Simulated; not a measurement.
# Mg₃ZnTe₄: rattling a relaxed structure

It was reached by relaxing an invented guess, and it needn't be the stable form of this composition.

Level of theory: DFT PBE, scalar-relativistic, plane waves, PAW. Plane waves to 420 eV, a k mesh through Γ of 6×6×2 on the computed 8-atom cell and Gaussian smearing (0.02 eV); no spin polarisation.

The cell below (8 atoms, space group P-4m2 (No. 115)) is relaxed within its symmetry.

```cif
data_structure
_symmetry_space_group_name_H-M 'P 1'
_symmetry_Int_Tables_number 1
_cell_length_a 4.5332
_cell_length_b 4.5332
_cell_length_c 12.9237
_cell_angle_alpha 90.000
_cell_angle_beta 90.000
_cell_angle_gamma 90.000
_cell_volume 265.58
loop_
_atom_site_label
_atom_site_type_symbol
_atom_site_fract_x
_atom_site_fract_y
_atom_site_fract_z
_atom_site_occupancy
Mg1 Mg 0.00000 0.00000 0.00000 1
Mg2 Mg 0.50000 0.50000 0.25663 1
Mg3 Mg 0.50000 0.50000 0.74337 1
Zn1 Zn 0.00000 0.00000 0.50000 1
Te1 Te 0.50000 0.00000 0.12834 1
Te2 Te 0.00000 0.50000 0.38514 1
Te3 Te 0.50000 0.00000 0.61486 1
Te4 Te 0.00000 0.50000 0.87166 1
```

For the test it was strained at random (σ = 1.5 % a component), the atoms were moved at random (σ = 0.15 Å), and all was relaxed again on a coarse 4×4×1 mesh (in the run’s order of axes) with 0.10 eV smearing, with no symmetry imposed.

These runs have no spin–orbit coupling, which can matter for Te.

Task: Does it come back?

Result: It returns, within 1 meV/atom of the unmoved cell on that mesh and with the same symmetry when read at 0.1 Å. So it is stable against the distortions that fit this cell and that this random move excites. Modes that don't fit the cell aren't tested.

Wall times with 8 atoms in the input, where recorded: PBE single point, 7 s; PBE cell relaxation (2 runs), 91 s to 2.5 min each. They ran on one thread of Arm Neoverse V2. Launch command: `dft run input.yaml --threads 1 --pin off --max-ram 2560MiB --backend cpu --events-out ev --progress --plain --runs-dir out`. Each time covers all that its run computed. The hosts were shared, and the program was a development build.
